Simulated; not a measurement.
# MoW: a closer look at a trial structure, part 2 of 2

This session takes a relaxed cell of MoW and sets out to repeat the electronic structure at other levels of theory.

DFT PBE, scalar-relativistic, plane waves, PAW.

**5. Level of theory: PBEsol**

The input, input.yaml:

```yaml
crystal:
  lattice:
    - [3.1717494091, 0.0, 0.0]
    - [0.0, 3.1717494091, 0.0]
    - [0.0, 0.0, 3.1717494091]
  atoms:
    - { symbol: Mo, position: [0.0, 0.0, 0.0] }
    - { symbol: W, position: [0.5, 0.5, 0.5] }
basis:
  ecutwfc: 420
kpoints:
  mp_grid: { grid: [18, 18, 18] }
  band_path:
    path:
      - [[0.0, 0.0, 0.0], [0.0, 0.5, 0.0], [0.5, 0.5, 0.0], [0.0, 0.0, 0.0], [0.5, 0.5, 0.5], [0.0, 0.5, 0.0]]
      - [[0.5, 0.5, 0.5], [0.5, 0.5, 0.0]]
    npoints: 14
hamiltonian:
  xc: pbesol
scf:
  occupations: { method: gaussian, width: 0.1 }
  n_extra_bands: 6
output:
  forces: true
  stress: true
  eigenvalues: true
  populations: true
  dos: { projected: true, de: 0.02, nscf_kmesh: { grid: [22, 22, 22] } }
  bader: true
  write_density: true
  write_potential: true
  elf: true
  volumetric_format: npy
```

The run is started by

```console
> dft run input.yaml --threads 1 --pin off --max-ram 2560MiB --backend cpu --events-out ev --progress --plain --runs-dir out
```

Log:

```text
Warning: RAYON_NUM_THREADS=1 ignored (pool sized by the plan → 1); use --threads N
scf.n_extra_bands = 6 over 14 filled bands (N_el = 28.0): the run solves 20 bands
Engine: dft, x86_64-unknown-linux-gnu
Pseudopotentials: kind: paw
Pseudopotential: Mo, paw, valence charge 14, recommended cutoff 420 eV (normal), Mo.paw
Pseudopotential: W, paw, valence charge 14, recommended cutoff 420 eV (normal), W.paw
Functional definition: PBEsol
  exchange = pbesol_x
  correlation = pbesol_c
Crystal: 2 atoms, lattice volume = 31.908 Å³
Basis set: ecut = 420 eV, 619 PW (Γ), exchange–correlation on 48×48×48 points (8 copies of the dense FFT grid, shifted against one another)
Bands: 20, of which v1, the nominal top of the filled ones, is band 14 counted from 1 (13 counted from 0)
Symmetry: 48 space group operations
Space group: Pm-3m (ITA 221), of the structure as read, at distance tolerance 3.2e-5 Å
k-points: 220 of 5832
Non-local potential: Mo, projectors of the file, l = 0: 3, l = 1: 2, l = 2: 2, l = 3: 1
Non-local potential: W, projectors of the file, l = 0: 3, l = 1: 2, l = 2: 2, l = 3: 1
PAW form: soft (Blöchl's): semilocal exchange-correlation on the pseudo side does not see the compensation charge
PAW frozen core: Mo, regenerated for the run's functional, and the local potential with it (the file was generated under x = pbe(κ = 0.804, μ = 0.2195149727645171), c = pbe(β = 0.06672455060314922))
PAW frozen core: W, regenerated for the run's functional, and the local potential with it (the file was generated under x = pbe(κ = 0.804, μ = 0.2195149727645171), c = pbe(β = 0.06672455060314922))
PAW one-centre angular grid: Mo, 590 points (default); XC on 64 Gauss nodes
PAW one-centre angular grid: W, 590 points (default); XC on 64 Gauss nodes
Initial density: superposition of atomic densities (neutral atoms: chi_scale 0, normalization atom), corrected by the library's trained network
Initial wavefunctions: pseudopotential atomic-orbital guess
Functional: x = pbesol(κ = 0.804, μ = 0.12345679012345678), c = pbesol(β = 0.046)
SCF iter   1: F=—  HF=-15154.034446 eV  |F-HF|=—  |Δ(HF+E_count)|=         —  Δρ=3.62e-3  dr2=2.01e-3  ethr=1.77e-3  ⟨swp⟩=5.0  Hψ=19541  notcnv=0
preconditioner: auto → none  [metal: Δε(μ)=0.006 eV  Ē_g=6.314 eV  σ=0.100 eV  W_gap=0.04  n_scr=6 (ndim 8)  ℏωp=22.8 eV  f_vac=0.000  D(μ)=1.29/eV (n_scr^D=6)  sad-step TF]
SCF iter   2: F=—  HF=-15154.034710 eV  |F-HF|=—  |Δ(HF+E_count)|=   2.65e-4  Δρ=2.02e-3  dr2=6.30e-4  ethr=7.16e-6  ⟨swp⟩=1.7  Hψ=7352  notcnv=0
SCF iter   3: F=—  HF=-15154.034601 eV  |F-HF|=—  |Δ(HF+E_count)|=   1.09e-4  Δρ=1.33e-4  dr2=6.04e-6  ethr=2.25e-6  ⟨swp⟩=2.0  Hψ=5383  notcnv=0
SCF iter   4: F=—  HF=-15154.034602 eV  |F-HF|=—  |Δ(HF+E_count)|=   5.86e-7  Δρ=2.76e-5  dr2=3.30e-7  ethr=2.16e-8  ⟨swp⟩=2.2  Hψ=5855  notcnv=0
iter 5 did not close the SCF: its close was put off for the readings that it lacked (scf_convergence_deferred on its scf_iter line)
SCF iter   5: F=-15154.034602 eV  HF=-15154.034602 eV  |F-HF|=6.13e-9  |Δ(HF+E_count)|=   4.01e-8  Δρ=6.80e-6  dr2=9.08e-9  ethr=1.18e-9  ⟨swp⟩=2.2  Hψ=5836  notcnv=0
SCF iter   6: F=-15154.034602 eV  HF=-15154.034602 eV  |F-HF|=5.46e-11  |Δ(HF+E_count)|=   1.00e-9  Δρ=1.04e-6  dr2=1.32e-10  ethr=3.24e-11  ⟨swp⟩=8.1  Hψ=24274  notcnv=0
SCF 1 converged in 6 iterations: F = -15154.034602 eV  dr2 = 1.32e-10
NSCF: frozen V_eff on 86 k-points
NSCF: frozen V_eff on 364 k-points
SCF converged after 6 iterations
Free energy (F): -15154.034602 eV
Harris-Foulkes:  -15154.034602 eV  (|F-HF|=5.46e-11)
Internal energy: -15154.028148 eV  (E = F + TS)
E sigma→0 (E₀):  -15154.031375 eV
Entropy (-TS):   -0.006454 eV (-3.227 meV/atom)
Fermi energy:    21.373288 eV
--- Per-component energies (eV) ---
  E_band       = -148.801295
  E_kinetic    = 889.277985
  E_local      = -1404.981970  (includes V_loc(G=0)·N_el)
  E_nonlocal   = 147.285847
  E_hartree    = 478.951114
  E_xc         = -447.107227
  E_vxc        = -466.445574  (∫ρ·V_xc dr)
  E_paw        = -11579.571246  (= ΣΔE_a)
  E_vpaw       = -271.839487  (= ΣTr[D̂ρ^β])
  E_aug_tail   = -0.000028  (compensation charges beyond the density's cutoff)
  E_ewald      = -3238.313715
  E_core_change = 0.431092  (= ΣΔE_core)
  E_smearing   = -0.006454  (= −TS)
  E_closure    = 0.000000  (closes the sum)
  Σ components = -15154.034602   (vs F -15154.034602, Δ=0.00e0)
--- Forces (eV/Å), atoms counted from 1 ---
  atom   1  Mo    -0.00000000     0.00000000     0.00000000
  atom   2  W      0.00000000    -0.00000000    -0.00000000
  max |Σ_I F_I| component: 1.43e-29 eV/Å
--- Stress (GPa, compression-positive) ---
       -8.163423       0.000000       0.000000
        0.000000      -8.163423       0.000000
        0.000000       0.000000      -8.163423
  P = ⅓ Tr σ = -8.1634 GPa (-81.634 kbar)
--- Band table (eV; the first three rows and the last of 220) ---
  k-point 0: bands = ["-52.7082", "-39.5155", "-16.9003", "-16.9003", "-16.9003", "-13.4650", "-13.4650", "-13.4650", "12.9256", "15.8318", "15.8318", "20.0986", "20.0986", "20.0986", "23.2758", "23.2758", "25.8851", "25.8851", "25.8851", "29.9028"]
  k-point 1: bands = ["-52.7079", "-39.5151", "-16.9054", "-16.8983", "-16.8983", "-13.4751", "-13.4666", "-13.4666", "12.9968", "15.8691", "15.8913", "20.0924", "20.0924", "20.1304", "23.1740", "23.3108", "25.6150", "25.6150", "25.8197", "29.6799"]
  k-point 2: bands = ["-52.7071", "-39.5138", "-16.9198", "-16.8925", "-16.8925", "-13.5042", "-13.4711", "-13.4711", "13.2069", "15.9804", "16.0638", "20.0772", "20.0772", "20.2251", "22.8826", "23.4134", "24.9896", "24.9896", "25.6295", "29.0889"]
  k-point 219: bands = ["-52.6813", "-39.4602", "-17.0316", "-17.0316", "-17.0316", "-13.7437", "-13.7437", "-13.7437", "18.5599", "18.5599", "18.5599", "18.6992", "18.6992", "18.6992", "23.7707", "23.7707", "24.6013", "24.6013", "27.9991", "30.5687"]
--- Löwdin populations: 2 sites ---
  site symbol       q [e]
     0     Mo     14.0781
     1      W     13.7021
  spilling = 0.007853 (of n_electrons = 28.000000)
--- Bader charges: 2 sites ---
  site symbol  charge [e]  shift [e]
     0     Mo      0.0404     0.0000
     1      W     -0.0404     0.0000
  estimated error of the sums over rays = 7.2e-4 e
```

It took 84 s on 1 thread of Intel Xeon at 2.50GHz (Skylake/Cascade Lake), shared host; peak memory 0.44 GiB.

Site by site:

```tsv
atom	Löwdin electrons	Bader charge (e)	Bader volume (Å³)
Mo1	14.08	+0.04	15.3
W2	13.70	-0.04	16.6
```

The Löwdin counts miss 0.22 of the 28 electrons, which the atomic orbitals do not span, so they are no charges.

bands.tsv at the labelled points (eV, zero at the Fermi level; the bands nearest the Fermi level):

```
point  band 11  band 12  band 13  band 14  band 15  band 16  band 17  band 18
    Γ    -5.54    -1.27    -1.27    -1.27     1.90     1.90     4.51     4.51
    X    -2.73    -2.65    -0.69    -0.69    -0.41    -0.41     0.86     1.38
    M    -3.42    -3.42     1.11     1.11     1.82     1.95     2.27     3.07
    Γ    -5.54    -1.27    -1.27    -1.27     1.90     1.90     4.51     4.51
    R    -2.81    -2.67    -2.67    -2.67     2.40     2.40     3.23     3.23
    X    -2.73    -2.65    -0.69    -0.69    -0.41    -0.41     0.86     1.38
    R    -2.81    -2.67    -2.67    -2.67     2.40     2.40     3.23     3.23
    M    -3.42    -3.42     1.11     1.11     1.82     1.95     2.27     3.07
```

States per cell in windows of 1 eV, from dos.tsv and pdos.tsv (zero at the Fermi level):

| from | to | total | Mo 5s | Mo 4d | W 6s | W 5d |
| --- | --- | --- | --- | --- | --- | --- |
| -8 | -7 | 0.13 | 0.06 | 0.00 | 0.06 | 0.00 |
| -7 | -6 | 0.27 | 0.10 | 0.02 | 0.11 | 0.02 |
| -6 | -5 | 1.28 | 0.14 | 0.44 | 0.30 | 0.36 |
| -5 | -4 | 2.11 | 0.15 | 0.92 | 0.11 | 0.89 |
| -4 | -3 | 2.25 | 0.04 | 1.10 | 0.01 | 1.06 |
| -3 | -2 | 2.48 | 0.05 | 1.18 | 0.04 | 1.14 |
| -2 | -1 | 2.54 | 0.12 | 1.15 | 0.11 | 1.03 |
| -1 | 0 | 0.95 | 0.04 | 0.46 | 0.04 | 0.32 |
| 0 | 1 | 1.53 | 0.02 | 0.66 | 0.02 | 0.75 |
| 1 | 2 | 2.48 | 0.01 | 1.19 | 0.01 | 1.22 |
| 2 | 3 | 2.99 | 0.08 | 1.55 | 0.03 | 1.29 |

The solved bands begin to run out at 3.5 eV, so nothing above is shown.

A further 16 or so states lie below the table's range.

Density in a lattice plane of the grid's cell (edges 3.17 and 3.17 Å, at 0.000 of the third edge), which holds Mo.

Ten even steps from '0' (0.24 e/Å³) to '9' (6.55 e/Å³):
```
999864100000000000146899
998753100000000000135789
776532100000000000123567
443321000000000000012334
211100000000000000000111
000000000000000000000000
000000000000000000000000
000000000000000000000000
000000000000000000000000
000000000000000000000000
000000000000000000000000
000000000000000000000000
000000000000000000000000
000000000000000000000000
211100000000000000000111
443321000000000000012334
776532100000000000123567
998753100000000000135789
999864100000000000146899
999964210000000001246999
```
Columns run along the first of these edges and rows up along the second, over one cell in 24 and 20 even steps from the bottom left corner. Atoms in the plane (fractional): Mo at (0.00, 0.00).

ELF in the same plane.

Ten even steps from '0' (0.14) to '9' (0.74):
```
457997410012321001479975
789997410023432001479998
999986311134543111368999
888754211245554211245788
554322122455655422122345
111111234455555443211111
000012344555555544321000
001223455555455555432210
222345555544444555554322
334455655544444555655443
222345555544444555554322
001223455555455555432210
000012344555555544321000
111111234455555443211111
554322122455655422122345
888754211245554211245788
999986311134543111368999
789997410023432001479998
457997410012321001479975
136897520012321002579863
```
Columns run along the first of these edges and rows up along the second, over one cell in 24 and 20 even steps from the bottom left corner. Atoms in the plane (fractional): Mo at (0.00, 0.00).

Both are smooth fields of the valence electrons: close to the nuclei they are not physical.

The highest ELF values outside the cores: 0.50 between the atoms, 1.8 Å from Mo.

**6. Comparison of the levels of theory**

```tsv
level	gap (eV)	pressure (GPa)	CPU time	against the first
PBE	0.00	0.0	72 s	× 1
r2SCAN	0.00	-3.4	1.7 min	× 1.4
PBEsol	0.00	-8.2	73 s	× 1
```

All at the geometry relaxed with the first.

**7. Summary of results**

The summary covers parts 1 to 2.

```
                          quantity                 value
                      gap (r2SCAN)          none (metal)
states at the Fermi level (r2SCAN)  0.95 per eV per cell
            Bader charges (r2SCAN)   Mo +0.06, W -0.06 e
                      gap (PBEsol)          none (metal)
states at the Fermi level (PBEsol)  1.08 per eV per cell
            Bader charges (PBEsol)   Mo +0.04, W -0.04 e
```

**Reading.** All levels find a metal. At this fixed cell PBEsol gives -8.2 GPa, so it would relax to a smaller volume. Spin-orbit coupling is left out, which matters for the bands of W.
